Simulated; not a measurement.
The calculation used DFT PBE, scalar-relativistic, plane waves, PAW. Settings: cutoff 420 eV, Γ-centred meshes spaced at most about 0.3 Å⁻¹, and about 0.25 Å⁻¹ or finer for metals (2π included), Gaussian smearing. No spin polarisation.

Each guess is relaxed in cell and atoms at zero pressure, on a coarse mesh first where it starts far from rest and then on a converged one. The steps can't lower the symmetry of the start, but it can rise. Energies are static (0 K, no zero-point motion).

Two unrelaxed guesses for ScAl3P2:

A.

```cif
data_structure
_symmetry_space_group_name_H-M 'P-4m2'
_symmetry_Int_Tables_number 115
_cell_length_a 3.7933
_cell_length_b 3.7933
_cell_length_c 6.3099
_cell_angle_alpha 90.000
_cell_angle_beta 90.000
_cell_angle_gamma 90.000
_cell_volume 90.79
loop_
_atom_site_label
_atom_site_type_symbol
_atom_site_symmetry_multiplicity
_atom_site_Wyckoff_symbol
_atom_site_fract_x
_atom_site_fract_y
_atom_site_fract_z
_atom_site_occupancy
Sc1 Sc 1 b 0.50000 0.50000 0.00000 1
Al1 Al 1 a 0.00000 0.00000 0.00000 1
Al2 Al 2 g 0.50000 0.00000 0.67563 1
P1 P 2 g 0.50000 0.00000 0.26714 1
```

B.

```cif
data_structure
_symmetry_space_group_name_H-M 'P4/mmm'
_symmetry_Int_Tables_number 123
_cell_length_a 4.5813
_cell_length_b 4.5813
_cell_length_c 5.8768
_cell_angle_alpha 90.000
_cell_angle_beta 90.000
_cell_angle_gamma 90.000
_cell_volume 123.35
loop_
_atom_site_label
_atom_site_type_symbol
_atom_site_symmetry_multiplicity
_atom_site_Wyckoff_symbol
_atom_site_fract_x
_atom_site_fract_y
_atom_site_fract_z
_atom_site_occupancy
Sc1 Sc 1 a 0.00000 0.00000 0.00000 1
Al1 Al 2 e 0.50000 0.00000 0.50000 1
Al2 Al 1 b 0.00000 0.00000 0.50000 1
P1 P 2 h 0.50000 0.50000 0.15459 1
```

Question: Which guess leads to the lower structure, and by how much?

Answer: A ends lower, by 0.75 eV/atom. A: P-4m2 at 15.1 Å³/atom → P-4m2 at 16.6 Å³/atom; B: P4/mmm at 20.6 Å³/atom → P4/mmm at 20.8 Å³/atom. Counting P atoms around Al and Sc (those within 1.25 times the shortest such distance or 1.15 times the sum of covalent radii, 1.27 where that leaves under three; the shortest distance is added where it exceeds 1.18 times the sum of covalent radii; a slash parts the counts of unlike sites), the end of A has Sc 4, Al 4 from 2.8 Å/1+4 and the end of B has Sc 8 from 3.6 Å, Al 4 from 2.9 Å/8 from 3.8 Å. The end of B holds P–P pairs (shortest 2.20 Å); in the end of A the shortest P–P distance is 3.75 Å. End of A. Conventional cell: a = 3.867 Å, c = 6.656 Å. Sc has 4 Al at 2.73 Å, 4 P at 2.81 Å and 4 Al at 2.93 Å; Al on a site of symmetry -4m2 has 4 Sc at 2.73 Å, 4 P at 2.81 Å and 4 Al at 2.93 Å; P is surrounded by 1 Al at 2.41 Å, 6 Al at 2.74–2.81 Å and 2 Sc at 2.81 Å; 1 more site not described. End of B. Conventional cell: a = 4.884 Å, c = 5.227 Å. Around Sc lie 2 Al at 2.61 Å; around Al on a site of symmetry mmm lie 2 Al at 2.44 Å and 4 P at 2.87 Å; P has 1 P at 2.20 Å and 4 Al at 2.87 Å; 1 more site not described.

Ends held by symmetry can be saddle points.
